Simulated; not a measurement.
Input

```yaml
crystal:
  lattice:
    - [2.7505001182, 0.0, 0.0]
    - [-1.3752500591, 2.3820029755, 0.0]
    - [0.0, 0.0, 8.9831333861]
  atoms:
    - { symbol: Pd, position: [0.0, 0.0, 0.0], spin: 0.5 }
    - { symbol: Pd, position: [0.0, 0.0, 0.5], spin: 0.5 }
    - { symbol: Pd, position: [0.3333333333, 0.6666666667, 0.25], spin: 0.5 }
    - { symbol: Pd, position: [0.6666666667, 0.3333333333, 0.75], spin: 0.5 }
hamiltonian:
  xc: rpbe
  pseudopotentials:
    kind: paw
    paw:
      Pd: "pseudopotentials/Pd.paw"
basis:
  ecutwfc: 420
  fft_grid_basis: typed
kpoints:
  mp_grid: { grid: [13, 13, 4], shift: [0, 0, 0] }
magnetization:
  spin_polarized: true
scf:
  occupations: { method: fermi_dirac, width: 0.05 }
relax:
  max_steps: 60
  f_tol: 0.01
  cell: {}
```

Terminal output

```
Engine: dft, x86_64-unknown-linux-gnu
Pseudopotentials: kind: paw
Pseudopotential: Pd, paw, valence charge 18, recommended cutoff 420 eV (normal) 
Functional definition: RPBE
  parameter kappa = 0.804
  parameter beta = 0.06672455060314922
  exchange = rpbe_x(kappa = kappa, mu = beta*pi^2/3)
  correlation = pbe_c(beta = beta)
Crystal: 4 atoms, lattice volume = 58.855 Å³
Basis set: ecut = 420 eV, 1153 PW (Γ), exchange–correlation on 40×40×128 points (8 copies of the dense FFT grid, shifted against one another)
Bands: 45, of which v1, the nominal top of the filled ones, is band 36 counted from 1 (35 counted from 0)
Symmetry: 24 space group operations
Space group: P63/mmc (ITA 194), of the structure as read, at distance tolerance 3.9e-5 Å
Magnetic group: BNS 194.263 (UNI 1493), of the structure as read, at distance tolerance 3.9e-5 Å
k-points: 63 of 676
Non-local potential: Pd, projectors of the file, l = 0: 2, l = 1: 2, l = 2: 2, l = 3: 1
PAW form: soft (Blöchl's): semilocal exchange-correlation on the pseudo side does not see the compensation charge
PAW frozen core: Pd, regenerated for the run's functional, and the local potential with it (the file was generated under x = pbe(κ = 0.804, μ = 0.2195149727645171), c = pbe(β = 0.06672455060314922))
PAW one-centre angular grid: Pd, 590 points (default); XC on 64 Gauss nodes
Initial density: superposition of atomic densities (chi_scale 0.1, normalization cell)
Starting moments: Σ|m| = 2 μB on 4 of 4 sites
Initial wavefunctions: pseudopotential atomic-orbital guess
Functional: x = rpbe, c = pbe(β = 0.06672455060314922)
SCF iter   1: F=—  HF=-27925.152640 eV  |F-HF|=—  |Δ(HF+E_count)|=         —  Δρ=7.86e-2 (↑7.86e-2 ↓6.65e-2)  dr2=1.22e1  dr2_m=5.45e-2  M=1.489 μB ∫|m|=1.507 μB  β_m=0.30  ethr=3.10e-3  ⟨swp⟩=6.3  Hψ=21637  notcnv=0  defer=25
spin=Collinear: Kerker preconditioning applied to the charge; magnetization (m = ρ↑ − ρ↓) channel mixes plain (no charge-response kernel on spin).
SCF iter   2: F=—  HF=-27923.110266 eV  |F-HF|=—  |Δ(HF+E_count)|=    2.04e0  Δρ=4.72e-2 (↑4.72e-2 ↓3.97e-2)  dr2=4.33e0  dr2_m=3.26e-2  M=1.418 μB ∫|m|=1.460 μB  β_m=0.30  ethr=3.10e-3  ⟨swp⟩=2.0  Hψ=9615  notcnv=0  defer=300
SCF iter   3: F=—  HF=-27922.072390 eV  |F-HF|=—  |Δ(HF+E_count)|=    1.04e0  Δρ=1.78e-2 (↑1.29e-2 ↓1.78e-2)  dr2=1.88e-1  dr2_m=2.24e-2  M=1.328 μB ∫|m|=1.394 μB  β_m=0.30  ethr=3.10e-3  ⟨swp⟩=2.3  Hψ=8922  notcnv=0  defer=300
SCF iter   4: F=—  HF=-27922.098562 eV  |F-HF|=—  |Δ(HF+E_count)|=   2.62e-2  Δρ=6.24e-3 (↑5.76e-3 ↓6.24e-3)  dr2=1.54e-2  dr2_m=1.43e-2  M=1.288 μB ∫|m|=1.362 μB  β_m=0.30  ethr=2.61e-4  ⟨swp⟩=2.2  Hψ=11126  notcnv=0  defer=350
SCF iter   5: F=—  HF=-27922.106240 eV  |F-HF|=—  |Δ(HF+E_count)|=   7.68e-3  Δρ=4.60e-3 (↑4.60e-3 ↓4.45e-3)  dr2=2.55e-3  dr2_m=9.51e-3  M=1.251 μB ∫|m|=1.332 μB  β_m=0.30  ethr=2.13e-5  ⟨swp⟩=1.6  Hψ=7394  notcnv=0  defer=350
...
SCF iter   9: F=—  HF=-27922.279842 eV  |F-HF|=—  |Δ(HF+E_count)|=  1.46e-11  Δρ=3.84e-7 (↑3.84e-7 ↓3.76e-7)  dr2=2.05e-13  dr2_m=8.38e-11  M=-0.000 μB ∫|m|=0.000 μB  β_m=0.99  ethr=1.00e-12  ⟨swp⟩=2.3  Hψ=10899  notcnv=0
SCF iter  10: F=-27922.279842 eV  HF=-27922.279842 eV  |F-HF|=3.64e-12  |Δ(HF+E_count)|=  2.07e-10  Δρ=2.48e-7 (↑2.23e-7 ↓2.48e-7)  dr2=4.46e-12  dr2_m=3.09e-11  M=-0.000 μB ∫|m|=0.000 μB  ethr=1.00e-12  ⟨swp⟩=4.0  Hψ=17047  notcnv=0
the starting moments were not kept: the SCF closed with an absolute magnetisation of 1.9e-4 μB, where they sum to 2 μB in size (4 sites). That is at most 0.1 of that sum.
SCF 7 converged in 10 iterations: F = -27922.279842 eV  dr2 = 4.46e-12
relax step   7: F+E_penalty+E_count = -27922.27984178 eV  Δ(F+E_penalty+E_count) = -1.487e-3 eV  max|allowed force component| = 4.048e-17 eV/Å  Δτ_max = 0.0000 Å  P = -0.044 GPa  Ω = 63.252 Å³  stress off target by 4.40e-2 GPa  SCF on the basis re-selected at this cell (its energy is not comparable with the rows above)  (10 SCF iters)
basis re-selected at this cell: Δ(F+E_penalty+E_count) = -1.487e-3 eV, ΔP = -0.044 GPa vs the last step (what re-selecting the basis moved, of the pressure what is left beyond the Pulay correction that the steps carried, after the strain that the cell walked since its last selection, with what the two solves' SCF thresholds leave and, on support functions, any second-order correction that the steps lacked; it is no measure of the basis error at this ecutwfc). This SCF's stress stands 4.40e-2 GPa from its target on what of the cell is left free (relax.cell.stress_tol is 5.00e-2 GPa) and its largest allowed force component is 4.05e-17 eV/Å (relax.f_tol is 1.00e-2 eV/Å): within both
SCF converged after 10 iterations
Magnetization: -0.0002 μB (35.9999 up, 36.0001 down)
Absolute magnetization: 0.0002 μB (∫|ρ↑−ρ↓|, with the PAW one-centre terms)
Spin contamination: 0.0000 ħ² per cell (⟨S²⟩ above its minimum at these occupations)
Per-site moments (μB) at R_I (Å): [(-4.7753286996598844e-5, 1.1572720154301634), (-4.77532869965839e-5, 1.1572720154301634), (-4.401282298974779e-5, 1.1572720154301634), (-4.401282298944329e-5, 1.1572720154301634)]
Free energy (F): -27922.279842 eV
Harris-Foulkes:  -27922.279842 eV  (|F-HF|=3.64e-12)
Internal energy: -27922.199592 eV  (E = F + TS)
E sigma→0 (E₀):  -27922.239717 eV
Entropy (-TS):   -0.080249 eV (-20.062 meV/atom)
Fermi energy:    18.159837 eV
--- Per-component energies (eV) ---
  E_band       = -647.901003
  E_kinetic    = 2051.517655
  E_local      = -7388.295059  (includes V_loc(G=0)·N_el)
  E_nonlocal   = 866.165898
  E_hartree    = 2991.119899
  E_xc         = -673.676066
  E_vxc        = -843.657052  (∫ρ·V_xc dr)
  E_paw        = -15031.744213  (= ΣΔE_a)
  E_vpaw       = -1315.872999  (= ΣTr[D̂ρ^β])
  E_aug_tail   = 0.000820  (compensation charges beyond the density's cutoff)
  E_ewald      = -10736.853160
  E_core_change = -0.435366  (= ΣΔE_core)
  E_smearing   = -0.080249  (= −TS)
  E_closure    = 0.000000  (closes the sum)
  Σ components = -27922.279842   (vs F -27922.279842, Δ=0.00e0)
--- Forces (eV/Å), atoms counted from 1 ---
  atom   1  Pd    -0.00000000     0.00000000    -0.00000000
  atom   2  Pd    -0.00000000     0.00000000     0.00000000
  atom   3  Pd    -0.00000000     0.00000000    -0.00000000
  atom   4  Pd    -0.00000000    -0.00000000     0.00000000
  max |Σ_I F_I| component: 1.16e-17 eV/Å
--- Stress (GPa, compression-positive) ---
       -0.044010       0.000000      -0.000000
        0.000000      -0.044010      -0.000000
       -0.000000      -0.000000      -0.043283
  P = ⅓ Tr σ = -0.0438 GPa (-0.438 kbar)
--- Relaxed structure (6 steps of the walk, 6 accepted, 1 SCFs on fresh bases) ---
  F+E_penalty+E_count = -27922.27984178 eV   max|allowed force component| = 4.048e-17 eV/Å   (the final SCF, on the basis selected at the relaxed cell)
  cell:  # Å, volume = 63.2524 Å³
    - [2.8055079161943355, 2.8371587976588673e-36, 0.0]
    - [-1.4027539580971677, 2.4296411259426383, 0.0]
    - [0.0, 0.0, 9.27946820304967]
  atoms:
    - { symbol: Pd, position: [2.2004234229115405e-34, 6.7535734371476385e-34, -1.145947123253197e-35] }
    - { symbol: Pd, position: [1.2468140992993757e-34, 2.895140600491989e-35, 0.5] }
    - { symbol: Pd, position: [0.3333333333333333, 0.6666666666666667, 0.25] }
    - { symbol: Pd, position: [0.6666666666666667, 0.3333333333333333, 0.7499999999999999] }
```

Timing: the RPBE relaxation behind this (4 atoms in its input) needed 1.7 min on 2 threads (processor not recorded). The program was a development build.
